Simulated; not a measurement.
Crystal: WC.

```
W C
1.0
     1.64035   -2.11804    0.00000
     1.64035    2.11804    0.00000
     0.00000    0.00000    4.30942
W C
1 1
Direct
  0.50000 0.50000 0.50000
  0.00000 0.00000 0.00000
```

The cell was built by a generator and needn't be a form met in nature.

Base run:

```yaml
Program: an electronic-structure code
Functional: BLYP
Potentials_or_basis: built-in PAW
Cutoff: "420 eV (not typed: the program's choice for these potentials)"
k_mesh: 10 × 10 × 6
Occupations: fermi-dirac, width 0.05 eV
Spin: no spin polarisation
```

Its results: band gap on the k mesh none (metal or under the smearing width); pressure -24.6 GPa.

Task: The run is repeated on the same cell with these changes: functional from BLYP to PBE; occupations from fermi-dirac, width 0.05 eV to gaussian, width 0.012 eV. What comes out?

Result: Band gap on the k mesh none (metal or under the smearing width); pressure -32.1 GPa.

Caveats: so large a pressure means that the cell lies far from this level's equilibrium, or that cutoff or potentials fall short (some runs); spin-orbit coupling is left out, which moves the levels of the heavy elements (some runs); the PAW data sets come from PBE, with cores solved anew for the run's functional, which leaves a small shift of forces and pressure (some runs); the pressure on the cell as given is tens of GPa (some runs).

Wall times with 2 atoms in the input: PBE single point, 1.2 s; BLYP band structure, 2.3 s. They ran on 2 threads of Arm Neoverse V2. Launch command: `dft run input.yaml --threads 2 --pin off --max-ram 5632MiB --backend cpu --events-out ev --progress --plain --runs-dir out`. The times give a sense of scale, and aren't a controlled comparison. The hosts were shared with other jobs. The program was a development build.
